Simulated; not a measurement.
# Polymorphs of Be3Te

The calculation used DFT PBE, scalar-relativistic, plane waves, PAW. All cells share a 420 eV cutoff and Γ-centred k meshes spaced at most about 0.3 Å⁻¹ (about 0.25 or finer for metals, 2π included). No spin polarisation.

Energies over the elements count from the elements' standard structures at the same level, with no fitted energy shifts.

Temperature and zero-point effects are left out. Only the structures computed here compete, so a lower one can exist. Spin–orbit coupling, which can matter for Te, is left out. The reference form of Te is held partly by dispersion forces, which this level lacks.

Invented guesses were relaxed alike, and ends that match in structure were merged. ΔE counts from the first row. Coordination counts Be atoms around Te (those within 1.25 times the shortest such distance or 1.15 times the sum of covalent radii, 1.27 where that leaves under three; a plus sign parts nearer from farther groups; the shortest distance is added where it exceeds 1.18 times the sum of covalent radii; a slash parts the counts of unlike sites). The ends were matched against large subsets of the Crystallography Open Database and the Materials Project, so a missing match doesn't prove that a structure is unreported.

```tsv
#	reached from	type and space group	atoms	Å³/atom	coordination	ΔE (meV/atom)	gap on mesh (eV)	in databases
1	a cell proposed by chemical analogy	P3 (No. 143)	12	15.2	Te 4/3+3	0	0.00	no match
2	a cell proposed by chemical analogy	P-3 (No. 147)	8	16.5	Te 3	152	0.00	no match
3	random cell	P-3m1 (No. 164)	8	14.6	Te 9 from 2.8 Å	242	0.00	no match
4	AlF3 type (R-3c)	R-3c (No. 167)	8	14.5	Te 6	609	0.00	no match
5	Na3As type (P6_3/mmc)	Na3As, P6_3/mmc (No. 194)	8	15.6	Te 11	1047	0.00	no match
```

The lowest: Space group P3 (No. 143), trigonal, a = 3.907 Å, c = 13.842 Å. Be on a site of symmetry 3 has 3 Be at 2.35 Å and 3 Te at 2.46 Å; Be on a site of symmetry 1 is surrounded by 10 Be at 2.19–2.35 Å; around Be on a second site of symmetry 1 lie 9 Be at 2.20–2.28 Å and 1 Te at 2.79 Å; Be on a second site of symmetry 3 is surrounded by 4 Te at 2.43 Å, 3 Be at 3.60 Å and 9 Be at 3.91–3.99 Å; Te on its first site is surrounded by 3 Be at 2.43 Å and 3 Be at 2.79 Å; 3 more sites not described. Its energy over the elements is +0.02 eV/atom. The formation energy is too near zero to say whether this cell lies below the elements. An observed structure of this formula, if there is one, may be missing.

```cif
data_structure
_symmetry_space_group_name_H-M 'P3'
_symmetry_Int_Tables_number 143
_cell_length_a 3.9067
_cell_length_b 3.9067
_cell_length_c 13.8421
_cell_angle_alpha 90.000
_cell_angle_beta 90.000
_cell_angle_gamma 120.000
_cell_volume 182.96
loop_
_atom_site_label
_atom_site_type_symbol
_atom_site_symmetry_multiplicity
_atom_site_Wyckoff_symbol
_atom_site_fract_x
_atom_site_fract_y
_atom_site_fract_z
_atom_site_occupancy
Be1 Be 1 a 0.00000 0.00000 0.00586 1
Be2 Be 3 d 0.32427 0.32372 0.86315 1
Be3 Be 3 d 0.33602 0.99863 0.73408 1
Be4 Be 1 c 0.66667 0.33333 0.49165 1
Be5 Be 1 b 0.33333 0.66667 0.25381 1
Te1 Te 1 a 0.00000 0.00000 0.55604 1
Te2 Te 1 b 0.33333 0.66667 0.07703 1
Te3 Te 1 c 0.66667 0.33333 0.31591 1
```

The second: Space group P-3 (No. 147), trigonal, a = 4.112 Å, c = 8.993 Å. Be has 3 Be at 2.19–2.21 Å, 6 Be at 2.35–2.41 Å and 1 Te at 2.40 Å; around Te lie 3 Be at 2.40 Å. Counting Be atoms around Te, the first has Te 4/3+3 and the second has Te 3. Cells relaxed within their symmetry can be saddle points.

```
CELL_PARAMETERS angstrom
4.11205 0.00000 0.00000
-2.05603 3.56114 0.00000
0.00000 0.00000 8.99274
ATOMIC_POSITIONS crystal
Be 0.66609 0.99399 0.90458
Be 0.99399 0.32790 0.09542
Be 0.32790 0.33391 0.90458
Be 0.33391 0.00601 0.09542
Be 0.00601 0.67210 0.90458
Be 0.67210 0.66609 0.09542
Te 0.33333 0.66667 0.31252
Te 0.66667 0.33333 0.68748
```

Some types were kept out of the candidates beforehand, so the set may lack a known form.
